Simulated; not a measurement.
**Fe started on a Ti site in rutile TiO2, 72 atoms, charge −2**

All numbers come from an electronic-structure code (PAW, plane waves, no spin–orbit coupling) at the single k point (¼, ¼, ¼) without its symmetry partners. The atoms were relaxed with PBEsol in a fixed cell; other functionals are single points on those atoms unless said otherwise. The valence top and gap of the host come from its small cell on a dense mesh, with the band extrema sought between the mesh points, lined up by the mean potential, PBEsol gap 1.87 eV, HSE06 gap 3.40 eV. The charge correction uses an assumed dielectric constant of 100.

Relaxed structure:

```
CELL_PARAMETERS angstrom
9.18283 0.00000 0.00000
0.00000 9.18283 0.00000
0.00000 0.00000 8.81661
ATOMIC_POSITIONS crystal
Ti 0.00066 0.00270 0.99971
Ti 0.99971 0.00004 0.33329
Ti 0.99840 0.99744 0.66660
Ti 0.00273 0.50203 0.00005
Ti 0.00069 0.50092 0.33340
Ti 0.99933 0.49884 0.66685
Ti 0.50200 0.00187 0.99984
Ti 0.50056 0.00063 0.33303
Ti 0.50030 0.99944 0.66607
Ti 0.49847 0.50111 0.01077
Ti 0.50018 0.49917 0.65576
Ti 0.25527 0.25514 0.16945
Ti 0.25295 0.25286 0.49804
Ti 0.24798 0.24678 0.83249
Ti 0.25413 0.74997 0.16719
Ti 0.25267 0.74534 0.49940
Ti 0.25540 0.74618 0.83276
Ti 0.74801 0.25606 0.16723
Ti 0.74628 0.25196 0.49912
Ti 0.74523 0.25604 0.83356
Ti 0.74728 0.74691 0.16753
Ti 0.74491 0.74428 0.49636
Ti 0.75222 0.75179 0.83327
Fe 0.49983 0.50016 0.33302
O 0.15298 0.15342 0.99913
O 0.15432 0.15465 0.33303
O 0.15319 0.15350 0.66648
O 0.15151 0.65200 0.99971
O 0.15036 0.65293 0.33266
O 0.15210 0.65185 0.66691
O 0.65176 0.15187 0.99954
O 0.65267 0.15063 0.33272
O 0.65195 0.15181 0.66687
O 0.65166 0.65188 0.00044
O 0.64863 0.64889 0.33336
O 0.65114 0.65178 0.66587
O 0.34845 0.34875 0.00033
O 0.35117 0.35135 0.33291
O 0.34807 0.34858 0.66567
O 0.34811 0.84833 0.99930
O 0.34723 0.84978 0.33346
O 0.34827 0.84838 0.66661
O 0.84802 0.34821 0.99920
O 0.84957 0.34726 0.33353
O 0.84861 0.34811 0.66648
O 0.84651 0.84682 0.99970
O 0.84536 0.84580 0.33304
O 0.84675 0.84690 0.66715
O 0.09767 0.40314 0.16628
O 0.09805 0.40329 0.49972
O 0.09843 0.40315 0.83318
O 0.09759 0.90279 0.16649
O 0.09735 0.90252 0.49962
O 0.09790 0.90219 0.83313
O 0.60003 0.40076 0.17033
O 0.59980 0.40003 0.49579
O 0.59785 0.40224 0.83256
O 0.59678 0.90205 0.16628
O 0.59695 0.90238 0.49982
O 0.59694 0.90165 0.83316
O 0.40287 0.09806 0.16623
O 0.40301 0.09831 0.49998
O 0.40284 0.09882 0.83303
O 0.40024 0.60054 0.17049
O 0.39998 0.59962 0.49555
O 0.40216 0.59790 0.83352
O 0.90263 0.09767 0.16649
O 0.90242 0.09739 0.49964
O 0.90226 0.09783 0.83305
O 0.90159 0.59698 0.16640
O 0.90207 0.59725 0.49991
O 0.90128 0.59709 0.83287
```

Chemical potentials μ are those of reference phases of the elements at zero temperature by the same functional (the usual solids, diamond for C, grey Sn, and the molecules H2, N2, O2, F2, Cl2, Br2 and S8).

| functional | E(defect) − E(host) − Σ nμ + q·E_VBM (eV) | monopole (eV) | alignment (eV) | formation energy at E_F = VBM (eV) | moment (μB) | wall time, shared host |
| --- | --- | --- | --- | --- | --- | --- |
| PBEsol | 8.73 | 0.09 | -0.11 | 8.71 | 0 (no spin) | 6.6 s on NVIDIA GB200 (relaxation) |

Estimate the formation energy and moment that HSE06 gives on these atoms.

11.22 eV at E_F = VBM (11.13 eV before the monopole term 0.09 eV and the alignment 0.00 eV), moment 0 (no spin).

HSE06 one-electron levels near the gap (the ten most localised at most), from the host's valence top, not corrected for the charge's images:

```csv
level (eV),spin,filling,atoms sharing it,element of the atom with most weight
-0.21,both,2.00,47.5,spread
1.63,both,2.00,1.7,Fe
1.66,both,2.00,1.7,Fe
1.87,both,2.00,1.8,Fe
3.48,both,0.00,14.7,Ti
3.49,both,0.00,19.7,Ti
3.61,both,0.00,24.4,spread
```

All elements are taken at their own reference at once; growth conditions shift these energies, within the limits that competing phases set.

The runs had no spin; a d shell or close levels can favour a state with a moment.

One k point and a cell of this size can leave errors of several tenths of an eV in such numbers.
